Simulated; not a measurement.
A generator proposed this cell of Be3Zn2O5.

```yaml
crystal:
  lattice:
    - [1.50473, 0.86876, 12.28609]
    - [-1.50473, 0.86876, 12.28609]
    - [0.00000, -1.73751, 12.28609]
  atoms:
    - { symbol: Be, position: [0.70000, 0.70000, 0.70000] }
    - { symbol: Be, position: [0.30000, 0.30000, 0.30000] }
    - { symbol: Be, position: [0.50000, 0.50000, 0.50000] }
    - { symbol: Zn, position: [0.10000, 0.10000, 0.10000] }
    - { symbol: Zn, position: [0.90000, 0.90000, 0.90000] }
    - { symbol: O, position: [0.40000, 0.40000, 0.40000] }
    - { symbol: O, position: [0.00000, 0.00000, 0.00000] }
    - { symbol: O, position: [0.60000, 0.60000, 0.60000] }
    - { symbol: O, position: [0.20000, 0.20000, 0.20000] }
    - { symbol: O, position: [0.80000, 0.80000, 0.80000] }
```

Theory: DFT PBE, scalar-relativistic, plane waves, PAW. Plane waves to 420 eV, a k mesh through Γ of 6×6×6 on the computed 10-atom cell and Gaussian smearing (0.10 eV); no spin polarisation.

The zero of energy is the elements' standard structures at the same level (O₂ as a molecule); no fitted shifts are applied.

Q: Estimate its pressure, forces and energy as it stands.

A: The pressure is -24.4 GPa (the mean over three directions, positive in compression), the largest force is 2.16 eV/Å, and the energy is −1.41 eV/atom against the elements. The shortest distance is 2.13 Å.

Q: Is it a good guess?

A: A rough one: relaxing gains about 0.31 eV/atom in 11 ionic steps and ends at −1.718 eV/atom on the finer mesh. The symmetry stays R-3m (No. 166). The volume per atom shrinks by 20.4 %, from 9.6 to 7.7 Å³. The shortest distance goes from 2.13 Å (Be–O and Zn–O) to 1.88 Å (Be–O). Conventional cell: a = 2.755 Å, c = 35.004 Å. Be on a site of symmetry 3m has 6 O at 1.88–1.90 Å; around Zn lie 6 O at 2.11 Å; O on a site of symmetry 3m has 3 Be at 1.88 Å and 3 Zn at 2.11 Å; 3 more sites not described.

The last run used a 12×12×12 mesh for its 10-atom cell and Gaussian smearing of 0.02 eV. The relaxation can't lower the symmetry of the start, and the grade says only how near the guess is to its own end. A structure relaxed within its symmetry needn't be a true minimum.

Wall-clock times with 10 atoms in the input, where recorded: PBE single point, 24 s; PBE cell relaxation (2 runs), 3.3 to 3.7 min each. They ran on one thread of Intel Xeon at 2.5 GHz (Skylake/Cascade Lake). Launch command: `dft run input.yaml --threads 1 --pin off --max-ram 2560MiB --backend cpu --events-out ev --progress --plain --runs-dir out`. The times give a sense of scale, and aren't a controlled comparison. The hosts were shared with other jobs. The program was a development build.
